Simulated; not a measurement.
Computed with an electronic-structure code, DFT PBE, scalar-relativistic, plane waves, PAW. All cells share a 420 eV cutoff and Γ-centred k meshes spaced at most about 0.3 Å⁻¹ (about 0.25 or finer for metals, 2π included). No spin polarisation.

All energies are static (0 K, no zero-point motion).

Two relaxed structures of Sr₄LiS₂:

A.

```yaml
crystal:
  lattice:
    - [4.89150, 2.82411, 3.56540]
    - [-4.89150, 2.82411, 3.56540]
    - [0.00000, -5.64822, 3.56540]
  atoms:
    - { symbol: Li, position: [0.50000, 0.50000, 0.50000] }
    - { symbol: Sr, position: [0.50000, 0.50000, 0.00000] }
    - { symbol: Sr, position: [0.00000, 0.50000, 0.50000] }
    - { symbol: Sr, position: [0.50000, 0.00000, 0.50000] }
    - { symbol: Sr, position: [0.00000, 0.00000, 0.00000] }
    - { symbol: S, position: [0.72648, 0.72648, 0.72648] }
    - { symbol: S, position: [0.27352, 0.27352, 0.27352] }
```

B.

```yaml
crystal:
  lattice:
    - [2.11600, 1.22167, 16.28166]
    - [-2.11600, 1.22167, 16.28166]
    - [0.00000, -2.44334, 16.28166]
  atoms:
    - { symbol: Li, position: [0.96373, 0.96373, 0.96373] }
    - { symbol: Sr, position: [0.57486, 0.57486, 0.57486] }
    - { symbol: Sr, position: [0.09400, 0.09400, 0.09400] }
    - { symbol: Sr, position: [0.35493, 0.35493, 0.35493] }
    - { symbol: Sr, position: [0.83319, 0.83319, 0.83319] }
    - { symbol: S, position: [0.72442, 0.72442, 0.72442] }
    - { symbol: S, position: [0.46368, 0.46368, 0.46368] }
```

**Question.** Which form is favoured at zero pressure, and by what margin per atom?

**Answer.** B is lower, by 233 meV/atom. A has space group R-3m (No. 166), 42.2 Å³/atom and no gap on its mesh; B has space group R3m (No. 160), 36.1 Å³/atom and no gap. Counting Li or Sr atoms around S (for each partner element, those within 1.25 times its shortest distance or 1.15 times the sum of covalent radii, where it is the nearest in units of that sum or under 1.3), A has S 5 and B has S 6. The denser one is the lower, and pressure would at first widen the difference. In A, Li is surrounded by 2 S at 2.42 Å and 6 Sr at 3.34 Å; around Sr on a site of symmetry 2/m lie 2 S at 2.90 Å and 2 Li at 3.34 Å; around S lie 1 Li at 2.42 Å and 4 Sr at 2.90–2.93 Å; 1 more site not described. In B, Li has 6 Sr at 3.65–3.74 Å and 6 Li at 4.23 Å; Sr on its first site is surrounded by 3 Li at 3.65 Å and 9 Sr at 4.23–4.40 Å; S on its first site is surrounded by 6 Sr at 3.01–3.02 Å; 4 more sites not described. Origin: A, invented; B, invented, then shaken at random and relaxed again.

In R-3m, R3m an odd number of electrons in the primitive cell allows no gap without spin; a larger cell or a magnetic state could open one. A magnetic state wasn't ruled out in cells without spin, among them R-3m, R3m. Cells relaxed within their symmetry can be saddle points.
